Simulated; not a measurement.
The elements of this relaxed trial crystal are hidden behind letters.

```
lattice vectors (Å)
   1.4664    0.8466    6.9106
  -1.4664    0.8466    6.9106
   0.0000   -1.6932    6.9106
fractional positions
X 0.3873 0.3873 0.3873
X 0.1628 0.1628 0.1628
Z 0.9418 0.9418 0.9418
```

These are results of DFT PBE, scalar-relativistic, plane waves, PAW, not measurements. The final run on the 3-atom cell used 420 eV, a Γ-centred 18×18×18 mesh, 0.10 eV smearing and no spin polarisation.

| Item | Value |
| --- | --- |
| Space group | R3m (No. 160) |
| Conventional cell | a = 2.933 Å, c = 20.732 Å |
| Volume per atom | 17.16 Å³ |
| Density | 3.96 g/cm³ |
| Formation energy | −0.17 eV/atom |
| Gap on the 18×18×18 mesh of the 3-atom cell | 0 eV (a metal) |

Energies are uncorrected and count from the elements' standard states at the same level.

Question: X is a d-block element of period 4 and Z is a p-block element of period 3. Which elements are they?

Answer: X = Ti, Z = Al, so the formula is Ti2Al. Density times volume gives a mean mass of 3.96 × 17.16/1.6605 = 40.9 u per atom, and this set has 40.9 u. Among the elements that the hints allow, noble gases aside, only these give it. Ti on its first site has 9 Ti at 2.82–2.93 Å and 3 Al at 2.88 Å; around Ti on its second site lie 9 Ti at 2.82–2.93 Å and 3 Al at 2.88 Å; around Al lie 6 Ti at 2.88 Å and 6 Al at 2.93 Å.

This cell was reached by moving the atoms of another relaxed cell at random and relaxing again, last within the group found; it had no such test of its own.

Wall time of the runs with 3 atoms in the input, where recorded: PBE single point (2 runs), 2.9 to 15 s each; PBE cell relaxation, 3.2 min. They ran on one thread of Intel Xeon Platinum 8259CL (Skylake/Cascade Lake). Launch command: `dft run input.yaml --threads 1 --pin off --max-ram 2560MiB --backend cpu --events-out ev --progress --plain --runs-dir out`. The times give a sense of scale, and aren't a controlled comparison. The hosts were shared, so the times are rough. The program was a development build.
